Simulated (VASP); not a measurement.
A run of VASP 6.6.1 is set up as follows.

File INCAR:

```
PREC = Accurate
ENCUT = 520
EDIFF = 1E-6
ISMEAR = 0
SIGMA = 0.1
LREAL = False
LASPH = True
NELM = 120
ALGO = Normal
ISIF = 3
LWAVE = False
LCHARG = False
GGA = PE
IBRION = 2
NSW = 70
EDIFFG = -0.01
KPAR = 4
```

File KPOINTS:

```
Automatic mesh
0
Gamma
  6 6 6
```

File POSCAR:

```
BaFeO3
1.0
    5.7394610000      0.0000000000      0.0000000000
   -2.8697300000      4.9705190000      0.0000000000
    0.0000000000      0.0000000000      4.8220700000
Ba Fe O
2 2 6
Direct
    0.6666670000      0.3333330000      0.7500000000
    0.3333330000      0.6666670000      0.2500000000
    0.0000000000      0.0000000000      0.0000000000
    0.0000000000      0.0000000000      0.5000000000
    0.8523050000      0.1476950000      0.2500000000
    0.1476950000      0.8523050000      0.7500000000
    0.8523050000      0.7046110000      0.2500000000
    0.1476950000      0.2953890000      0.7500000000
    0.2953890000      0.1476950000      0.2500000000
    0.7046110000      0.8523050000      0.7500000000
```

Potentials or basis: VASP PAW PBE potentials, release 64 (Ba_sv, Fe, O).

Launch:

```console
$ cat potpaw_PBE.64/Ba_sv/POTCAR potpaw_PBE.64/Fe/POTCAR potpaw_PBE.64/O/POTCAR > POTCAR
$ mpirun -np 4 vasp_std > vasp.out
```

Problem. Predict the relaxed cell.

Solution. a = 5.742 Å, b = 5.742 Å, c = 4.728 Å, α = 90.00°, β = 90.00°, γ = 120.00°.

Problem. What does it give for the band gap on the k mesh?

Solution. None (metal or under the smearing width).

Problem. What does it give for the space group after relaxing (to 0.05 Å)?

Solution. P6_3/mmc (No. 194).

The path:
| step | energy change (eV) | largest force (eV/Å) | pressure (GPa) | volume (Å³) |
| --- | --- | --- | --- | --- |
| 1 | 0.0000 | 0.0253 | -2.07 | 137.56 |
| 2 | -0.0330 | 0.2927 | 1.69 | 134.04 |
| 3 | -0.0371 | 0.2255 | 0.71 | 134.89 |
| 4 | -0.0422 | 0.0954 | -0.50 | 135.19 |
| 5 | -0.0444 | 0.0161 | -0.06 | 135.09 |
| 6 | -0.0445 | 0.0080 | -0.04 | 135.00 |

Caveat: the run has no spin polarisation; semilocal functionals often make such compounds metallic where correlation or magnetic order opens a gap, which also shifts bond lengths. The run has no spin-orbit coupling, so splittings on Ba are missing.

The PBE cell relaxation behind this (10 atoms in its input) took 4.9 min on 4 MPI ranks of Intel Xeon Platinum 8488C (Sapphire Rapids). The host was shared with other jobs.
